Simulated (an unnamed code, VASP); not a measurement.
# InP (InP(110)) in two plane-wave programs, part 2 of 3

Wanted: the spread between two codes on one cell, functional and k mesh. The structure shown is the end of the VASP relaxation below.

VASP 6.6.1 and the unnamed code.

So far: Set-up; VASP: relaxation, PBE.

### 3. The unnamed code: single point, PBE

Level of this step: the unnamed code beside VASP: Kohn-Sham DFT, plane waves, PBE (unnamed code).

The unnamed code runs on its default PAW (the set named soft_2) files.

The same cell, functional, mesh and smearing now go to the unnamed code, which takes its cutoff from its data sets.

input.yaml reads:

```yaml
crystal:
  lattice:
    - [4.36903695, 0.0, 0.0]
    - [0.0, 6.17875131, 0.0]
    - [0.0, 0.0, 32.66513048]
  atoms:
    - { symbol: In, position: [0.0, 0.0611276, 0.25946204] }
    - { symbol: In, position: [0.5, 0.49203594, 0.30580279] }
    - { symbol: In, position: [0.0, 0.99353473, 0.37311938] }
    - { symbol: In, position: [0.5, 0.49239573, 0.43569969] }
    - { symbol: In, position: [0.0, 0.99548901, 0.5] }
    - { symbol: In, position: [0.5, 0.49239573, 0.56430031] }
    - { symbol: In, position: [0.0, 0.99353473, 0.62688062] }
    - { symbol: In, position: [0.5, 0.49203594, 0.69419721] }
    - { symbol: In, position: [0.0, 0.0611276, 0.74053796] }
    - { symbol: P, position: [0.0, 0.73405506, 0.30872977] }
    - { symbol: P, position: [0.5, 0.2585986, 0.23908191] }
    - { symbol: P, position: [0.0, 0.73706062, 0.43646121] }
    - { symbol: P, position: [0.5, 0.23938012, 0.37145881] }
    - { symbol: P, position: [0.0, 0.73706062, 0.56353879] }
    - { symbol: P, position: [0.5, 0.2381342, 0.5] }
    - { symbol: P, position: [0.0, 0.73405506, 0.69127023] }
    - { symbol: P, position: [0.5, 0.23938012, 0.62854119] }
    - { symbol: P, position: [0.5, 0.2585986, 0.76091809] }
hamiltonian:
  xc: pbe
  pseudopotentials: { kind: paw }
kpoints:
  mp_grid: { grid: [6, 4, 1] }
scf:
  occupations: { method: gaussian, width: 0.03 }
  n_extra_bands: 8
efield:
  axis: 3
  dipole_correction: true
  ramp_width: 0.04
output:
  forces: true
  eigenvalues: true
```

The run is started by

```bash
> dft run input.yaml --threads 8 --pin off --max-ram 18432MiB --backend cpu --events-out ev --progress --plain --runs-dir out
```

Numbers of over 12 decimals in the logs are rounded to 6 here.

Log:

```text
scf.n_extra_bands = 8 over 81 filled bands (N_el = 162.0): the run solves 89 bands
Engine: dft, aarch64-unknown-linux-gnu
Pseudopotentials: kind: paw
Pseudopotential: In, paw, valence charge 13, recommended cutoff 420 eV (normal), In.paw
Pseudopotential: P, paw, valence charge 5, recommended cutoff 420 eV (normal), P.paw
Functional definition: PBE
  parameter kappa = 0.804
  parameter beta = 0.066725
  exchange = pbe_x(kappa = kappa, mu = beta*pi^2/3)
  correlation = pbe_c(beta = beta)
Crystal: 18 atoms, lattice volume = 881.801 Å³
Basis set: ecut = 420 eV, 17263 PW (Γ), exchange–correlation on 60×90×450 points (8 copies of the dense FFT grid, shifted against one another)
Bands: 89, of which v1, the nominal top of the filled ones, is band 81 counted from 1 (80 counted from 0)
Symmetry: 2 space group operations
k-points: 12 of 24 (time reversal used)
Non-local potential: In, projectors of the file, l = 0: 2, l = 1: 2, l = 2: 2, l = 3: 2
Non-local potential: P, projectors of the file, l = 0: 2, l = 1: 2, l = 2: 2
PAW form: soft (Blöchl's): semilocal exchange-correlation on the pseudo side does not see the compensation charge
PAW one-centre angular grid: In, 590 points (default); XC on 64 Gauss nodes
PAW one-centre angular grid: P, 110 points (default); XC on 64 Gauss nodes
Initial density: superposition of atomic densities (neutral atoms: chi_scale 0, normalization atom), corrected by the library's trained network
Initial wavefunctions: pseudopotential atomic-orbital guess
Functional: x = pbe(κ = 0.804, μ = 0.219515), c = pbe(β = 0.066725)
SCF iter   1: F=—  HF=-57183.714294 eV  |F-HF|=—  |Δ(HF+E_count)|=         —  Δρ=1.53e-3  dr2=7.96e-2  ethr=1.77e-3  p=0.000 e·Å  D=6.37e-15 V/Å  ΔV_dip=-0.00 eV  dr2_dipole=2.62e-7  V_vac-E_F(+/−)=5.01/5.01 eV  ⟨swp⟩=8.4  Hψ=5176  notcnv=0
efield: sawtooth ramp at fractional position 0.9800 (placed from the atoms, in the widest stretch of the axis that holds none; the zero of the levels goes with the place), width 0.0400; the density the first Hamiltonian is built on has a dipole p = 0.000 e·Å; the dipole correction subtracts the counter field D = 6.37e-15 V/Å, which shifts the + side's vacuum level by -0.00 eV against the − side's; the planar-averaged density in the ramp window peaks in size at 6.9e-6 e/Å³
preconditioner: auto → Resta (q_TF=auto, 2.057 Å⁻¹)  ε∞=2.8  [insulator: Δε(μ)=0.629 eV  Ē_g=11.857 eV  σ=0.030 eV  W_gap=1.00  n_scr=138 (ndim 8)  ℏωp=15.9 eV  f_vac=0.413  D(μ)=0.00/eV (n_scr^D=0)  ε∞_Penn≈2.8  vacuum switching on, ρ_ref=1.0e-2 e/Å³]
SCF iter   2: F=—  HF=-57183.707940 eV  |F-HF|=—  |Δ(HF+E_count)|=   6.35e-3  Δρ=8.71e-4  dr2=5.22e-2  ethr=4.92e-5  p=-0.000 e·Å  D=-6.49e-5 V/Å  ΔV_dip=0.00 eV  dr2_dipole=1.48e-6  V_vac-E_F(+/−)=5.11/5.11 eV  ⟨swp⟩=3.6  Hψ=2428  notcnv=0  defer=25
SCF iter   3: F=—  HF=-57183.703705 eV  |F-HF|=—  |Δ(HF+E_count)|=   4.24e-3  Δρ=4.83e-4  dr2=5.21e-3  ethr=3.22e-5  p=0.000 e·Å  D=3.02e-5 V/Å  ΔV_dip=-0.00 eV  dr2_dipole=3.72e-7  V_vac-E_F(+/−)=5.00/5.00 eV  ⟨swp⟩=2.8  Hψ=1345  notcnv=0  defer=25
SCF iter   4: F=—  HF=-57183.704448 eV  |F-HF|=—  |Δ(HF+E_count)|=   7.43e-4  Δρ=1.83e-4  dr2=6.75e-4  ethr=3.22e-6  p=-0.000 e·Å  D=-5.54e-5 V/Å  ΔV_dip=0.00 eV  dr2_dipole=1.27e-6  V_vac-E_F(+/−)=4.99/4.99 eV  ⟨swp⟩=2.0  Hψ=1298  notcnv=0  defer=25
SCF iter   5: F=—  HF=-57183.704731 eV  |F-HF|=—  |Δ(HF+E_count)|=   2.83e-4  Δρ=7.83e-5  dr2=1.73e-4  ethr=4.17e-7  p=0.001 e·Å  D=1.29e-4 V/Å  ΔV_dip=-0.00 eV  dr2_dipole=6.85e-6  V_vac-E_F(+/−)=4.98/4.98 eV  ⟨swp⟩=2.0  Hψ=1447  notcnv=0  defer=25
SCF iter   6: F=—  HF=-57183.704787 eV  |F-HF|=—  |Δ(HF+E_count)|=   5.64e-5  Δρ=3.12e-5  dr2=2.89e-5  ethr=1.07e-7  p=-0.001 e·Å  D=-1.93e-4 V/Å  ΔV_dip=0.01 eV  dr2_dipole=1.54e-5  V_vac-E_F(+/−)=4.98/4.97 eV  ⟨swp⟩=2.0  Hψ=1345  notcnv=0  defer=25
SCF iter   7: F=—  HF=-57183.704577 eV  |F-HF|=—  |Δ(HF+E_count)|=   2.10e-4  Δρ=1.89e-5  dr2=3.38e-5  ethr=1.79e-8  p=0.001 e·Å  D=2.90e-4 V/Å  ΔV_dip=-0.01 eV  dr2_dipole=3.27e-5  V_vac-E_F(+/−)=4.97/4.98 eV  ⟨swp⟩=3.1  Hψ=1898  notcnv=0  defer=25
SCF iter   8: F=—  HF=-57183.704575 eV  |F-HF|=—  |Δ(HF+E_count)|=   1.57e-6  Δρ=7.37e-6  dr2=7.13e-7  ethr=1.79e-8  p=0.000 e·Å  D=7.23e-6 V/Å  ΔV_dip=-0.00 eV  dr2_dipole=1.47e-8  V_vac-E_F(+/−)=4.97/4.97 eV  ⟨swp⟩=2.0  Hψ=1259  notcnv=0  defer=25
SCF iter   9: F=-57183.704577 eV  HF=-57183.704577 eV  |F-HF|=4.24e-8  |Δ(HF+E_count)|=   1.31e-6  Δρ=2.42e-6  dr2=9.22e-8  ethr=6.17e-11  p=0.000 e·Å  D=3.50e-6 V/Å  ΔV_dip=-0.00 eV  dr2_dipole=3.47e-9  V_vac-E_F(+/−)=4.97/4.97 eV  ⟨swp⟩=11.5  Hψ=6224  notcnv=0
SCF 1 converged in 9 iterations: F = -57183.704577 eV  dr2 = 9.22e-8
  greatest PAW one-centre occupation: 0.982 electrons in one spin orbital (limit 2), on the In atom at site 8 (counted from 0), in its partial waves of l = 2
SCF converged after 9 iterations
Free energy (F): -57183.704577 eV
Harris-Foulkes:  -57183.704577 eV  (|F-HF|=4.24e-8)
Internal energy: -57183.704577 eV  (E = F + TS)
E sigma→0 (E₀):  -57183.704577 eV
Fermi energy:    1.295925 eV
Dipole field:    D = -0.000034 V/Å  (p = -0.000167 e·Å, saw-weighted, corrected)
Work function:   Φ+ = 4.9748 eV   Φ− = 4.9737 eV
Levels:          The Fermi level and band energies are counted from a zero that moves with the ramp; work functions are not
--- Per-component energies (eV) ---
  E_band       = -1394.163236
  E_kinetic    = 2789.494627
  E_local      = -104404.687869  (includes V_loc(G=0)·N_el)
  E_nonlocal   = 3609.103527
  E_hartree    = 50417.778365
  E_xc         = -2475.328420
  E_vxc        = -1419.436173  (∫ρ·V_xc dr)
  E_paw        = -42522.111962  (= ΣΔE_a)
  E_vpaw       = -2804.205522  (= ΣTr[D̂ρ^β])
  E_aug_tail   = 0.000257  (compensation charges beyond the density's cutoff)
  E_efield     = 0.000000  (sawtooth field / dipole correction)
  E_vefield    = 0.000000  (∫n·V_field dr)
  E_ewald      = 35402.046898
  E_smearing   = -0.000000  (= −TS)
  E_closure    = 0.000000  (closes the sum)
  Σ components = -57183.704577   (vs F -57183.704577, Δ=0.00e0)
--- Forces (eV/Å), atoms counted from 1 ---
  atom   1  In     0.00000000    -0.00294092     0.02157947
  atom   2  In     0.00000000    -0.01120389     0.00947200
  atom   3  In     0.00000000    -0.01180651     0.01854514
  atom   4  In     0.00000000    -0.01140924    -0.00316555
  atom   5  In     0.00000000    -0.04154910    -0.00001067
  atom   6  In     0.00000000    -0.01140033     0.00313862
  atom   7  In     0.00000000    -0.01179857    -0.01858041
  atom   8  In     0.00000000    -0.01120645    -0.00950825
  atom   9  In     0.00000000    -0.00296019    -0.02159448
  atom  10  P      0.00000000     0.03728515    -0.00561836
  atom  11  P      0.00000000    -0.02089807     0.12550293
  atom  12  P      0.00000000     0.00024474    -0.00199530
  atom  13  P      0.00000000     0.02199053     0.01934826
  atom  14  P      0.00000000     0.00024178     0.00201314
  atom  15  P      0.00000000     0.03906865     0.00000564
  atom  16  P      0.00000000     0.03728540     0.00565964
  atom  17  P      0.00000000     0.02198847    -0.01930620
  atom  18  P      0.00000000    -0.02090797    -0.12549020
  max |Σ_I F_I| component: 2.35e-5 eV/Å
--- Band table (eV; the first three rows and the last of 12) ---
  k-point 0: bands = [... 77 lower, 0.8528, 0.8576, 0.9271, 0.9789, 1.6130, 2.2155, 2.6528, 2.8376, ... 4 higher]
  k-point 1: bands = [... 77 lower, 0.5101, 0.5131, 0.7293, 0.8041, 2.3727, 2.4301, 2.5666, 2.6058, ... 4 higher]
  k-point 2: bands = [... 77 lower, 0.1768, 0.1904, 0.4714, 0.4715, 2.2047, 2.2308, 2.5463, 2.5613, ... 4 higher]
  k-point 11: bands = [... 77 lower, 0.0903, 0.1916, 0.4640, 0.6553, 2.3741, 2.8013, 2.8130, 3.5488, ... 4 higher]
```

It took 35 s on 8 threads of Arm Neoverse N1, shared host; peak memory 3.2 GiB; 4.5 min of CPU time.

### 4. Side by side

Known differences besides the potentials themselves: the data sets hold 162 valence electrons in the unnamed code (default PAW (the set named soft_2) files) and 72 in VASP; the cutoff is 420 eV in the unnamed code and 320 eV in VASP (PREC = Normal, projectors in real space); VASP leaves aspherical gradient terms in its spheres out (LASPH is not set), the unnamed code keeps them. Total energies have different zeros and are not compared.

Both answers:

| quantity | unnamed code | VASP | difference |
| --- | --- | --- | --- |
| gap on the k mesh (eV) | 0.634 | 0.658 | -0.024 |

At this near-relaxed geometry the largest component of a force difference is 122 meV/Å. A gap on the mesh is an upper bound, since the band edges may lie between its points. VASP's last cycles still show a density residual of 3e-03, so its state may not be settled.

### 5. What the set-up changes

Further runs change the set-up of one program: the unnamed code's method, potentials or start, or VASP's data sets, cutoff or form of LDA. The table gives the unnamed code less VASP for each quantity, since a change that brings one quantity closer may part another.

| run | r.m.s. force difference (meV/Å) | gap on the k mesh (eV) |
| --- | --- | --- |
| as above | 28 | -0.024 |
| unnamed code's larger PAW set (cutoff 620 eV) | 28 | -0.023 |
| norm-conserving potentials (cutoff 952 eV) | 27 | -0.027 |

Wall times of the further runs, in the table's order: the unnamed code 1.9 min and the unnamed code 2.3 min, on 8 threads of Arm Neoverse N1, shared host.

### 6. VASP: band structure, PBE

Levels along a path test the potential and the projectors away from the mesh points.

INCAR reads:

```
SYSTEM = InP
PREC = Normal
ENCUT = 320
EDIFF = 1E-06
NELM = 120
ISMEAR = 0
SIGMA = 0.03
LREAL = Auto
ALGO = Fast
GGA = PE
NBANDS = 54
LORBIT = 11
LWAVE = .FALSE.
LCHARG = .TRUE.
KPAR = 2
IDIPOL = 3
LDIPOL = .TRUE.
DIPOL = 0.5 0.5 0.5
LVHAR = .TRUE.
LVACPOTAV = .TRUE.
NEDOS = 1500
```

POSCAR reads:

```
InP
1.0
    4.3690369472      0.0000000000      0.0000000000
    0.0000000000      6.1787513053      0.0000000000
    0.0000000000      0.0000000000     32.6651304844
In P
9 9
Direct
    0.0000000000      0.0611276024      0.2594620444
    0.5000000000      0.4920359428      0.3058027944
    0.0000000000      0.9935347257      0.3731193759
    0.5000000000      0.4923957285      0.4356996853
    0.0000000000      0.9954890062      0.5000000000
    0.5000000000      0.4923957285      0.5643003147
    0.0000000000      0.9935347257      0.6268806241
    0.5000000000      0.4920359428      0.6941972056
    0.0000000000      0.0611276024      0.7405379556
    0.0000000000      0.7340550569      0.3087297740
    0.5000000000      0.2585985960      0.2390819148
    0.0000000000      0.7370606220      0.4364612065
    0.5000000000      0.2393801215      0.3714588115
    0.0000000000      0.7370606220      0.5635387935
    0.5000000000      0.2381342022      0.5000000000
    0.0000000000      0.7340550569      0.6912702260
    0.5000000000      0.2393801215      0.6285411885
    0.5000000000      0.2585985960      0.7609180852
```

KPOINTS reads:

```
Automatic mesh
0
Gamma
6 4 1
0 0 0
```

KPOINTS_OPT reads:

```
Line mode
14
Line-mode
Reciprocal
  0.00000000   0.00000000   0.00000000 GAMMA
  0.50000000   0.00000000   0.00000000 X

  0.50000000   0.00000000   0.00000000 X
  0.50000000   0.50000000   0.00000000 S

  0.50000000   0.50000000   0.00000000 S
  0.00000000   0.50000000   0.00000000 Y

  0.00000000   0.50000000   0.00000000 Y
  0.00000000   0.00000000   0.00000000 GAMMA

  0.00000000   0.00000000   0.00000000 GAMMA
  0.50000000   0.50000000   0.00000000 S
```

Potentials, in the order of the species: In and P (PBE family, release 64).

The run is started by

```bash
> mpirun -np 4 vasp_std
```

Log:

```text
[banner, memory and clock lines left out]
running    4 mpi-ranks, on    1 nodes
[...]
LDA part: xc-table for (Slater+PW92), standard interpolation
 POSCAR, INCAR and KPOINTS ok, starting setup
[...]
entering main loop
       N       E                     dE             d eps       ncg     rms          rms(c)
DAV:   1     0.302249355918E+03    0.30225E+03   -0.17624E+04  1304   0.667E+02
DAV:   2    -0.352453358052E+02   -0.33749E+03   -0.32626E+03  1728   0.145E+02
DAV:   3    -0.750468187353E+02   -0.39801E+02   -0.39311E+02  1592   0.512E+01
DAV:   4    -0.768392956115E+02   -0.17925E+01   -0.17860E+01  1800   0.127E+01
[...]
RMM:  31    -0.729269369891E+02   -0.35488E-05   -0.23492E-07   873   0.113E-03    0.255E-03
RMM:  32    -0.729269380670E+02   -0.10778E-05   -0.42041E-07   836   0.140E-03    0.133E-03
RMM:  33    -0.729269388457E+02   -0.77866E-06   -0.58243E-08   592   0.879E-04
|                                                                             |
[...]
|     workfunction values.                                                    |
|                                                                             |

   1 F= -.72926939E+02 E0= -.72926939E+02  d E =-.297037E-11
 Start KPOINTS_OPT (optional k-point list driver)
k-point batch [1-12\70]
       N       E                     dE             ncg
DAV:   1     0.267063483600E+03   -0.60479E+04     1296
DAV:   2    -0.362420248697E+04   -0.38913E+04     1674
DAV:   3    -0.408951891036E+04   -0.46532E+03     1576
DAV:   4    -0.411086498405E+04   -0.21346E+02     1736
[...]
DAV:   8    -0.411164192026E+04   -0.85962E-04     1794
DAV:   9    -0.411164192415E+04   -0.38844E-05     1434
DAV:  10    -0.411164192431E+04   -0.16558E-06     1018
[...]
k-point batch [61-70\70]
       N       E                     dE             ncg
DAV:   1     0.283755323317E+03   -0.10920E+05     1080
DAV:   2    -0.287641512065E+04   -0.31602E+04     1456
DAV:   3    -0.322561366425E+04   -0.34920E+03     1312
DAV:   4    -0.324060767711E+04   -0.14994E+02     1488
[...]
DAV:   8    -0.324116216102E+04   -0.70267E-04     1576
DAV:   9    -0.324116216258E+04   -0.15605E-05     1080
DAV:  10    -0.324116216267E+04   -0.87915E-07      984
```

OUTCAR, selected parts (step 6):

```text
  Total      -13.0698257     -8.1366074     -0.3253506      0.0000000      0.0000000      0.0000000
  in kB      -23.7470436    -14.7836991     -0.5911415      0.0000000      0.0000000      0.0000000
  external PRESSURE =     -13.0406280 kB  Pullay stress =       0.0000000 kB

 POSITION                                       TOTAL-FORCE (eV/Angst)
 -----------------------------------------------------------------------------------
      0.00000      0.37769      8.47536         0.000000     -0.005652      0.000449
      2.18452      3.04017      9.98909         0.000000     -0.014182      0.012290
      0.00000      6.13880     12.18799         0.000000     -0.000493      0.001242
      2.18452      3.04239     14.23219         0.000000      0.007526     -0.007729
      0.00000      6.15088     16.33257         0.000000     -0.008674      0.000000
      2.18452      3.04239     18.43294         0.000000      0.007526      0.007729
      0.00000      6.13880     20.47714         0.000000     -0.000493     -0.001242
      2.18452      3.04017     22.67604         0.000000     -0.014182     -0.012290
      0.00000      0.37769     24.18977         0.000000     -0.005652     -0.000449
      0.00000      4.53554     10.08470         0.000000     -0.002244      0.002864
      2.18452      1.59782      7.80964        -0.000000      0.023381      0.002008
      0.00000      4.55411     14.25706         0.000000     -0.010510     -0.015257
      2.18452      1.47907     12.13375        -0.000000      0.000317      0.009497
      0.00000      4.55411     18.40807         0.000000     -0.010510      0.015257
[...]
-----------------------------------------------------------------------------------
    total drift:                                0.000000     -0.007714     -0.000008

  FREE ENERGIE OF THE ION-ELECTRON SYSTEM (eV)
  ---------------------------------------------------
  free  energy   TOTEN  =       -72.9269388457 eV

  energy  without entropy=      -72.9269388457  energy(sigma->0) =      -72.92693885

[... 2 parts as in an earlier step ...]

[... 1 further part left out ...]
[key lines of the parts left out:]
E-fermi :  -0.5004
```

(Part 2 of 3 ends here.)

[Lines on the potential files, build, host, timing and source positions are cut from VASP's logs without a mark.]

[Logs are printed without paths, hosts, clocks, repeated set-up lines and the standing remarks that a program may print on its own settings, such as how far it seeks lower states.]

[Hosts, paths, dates, database ids (printed as entryN), source tags and the programs' standing remarks are cut or masked in the printed files.]
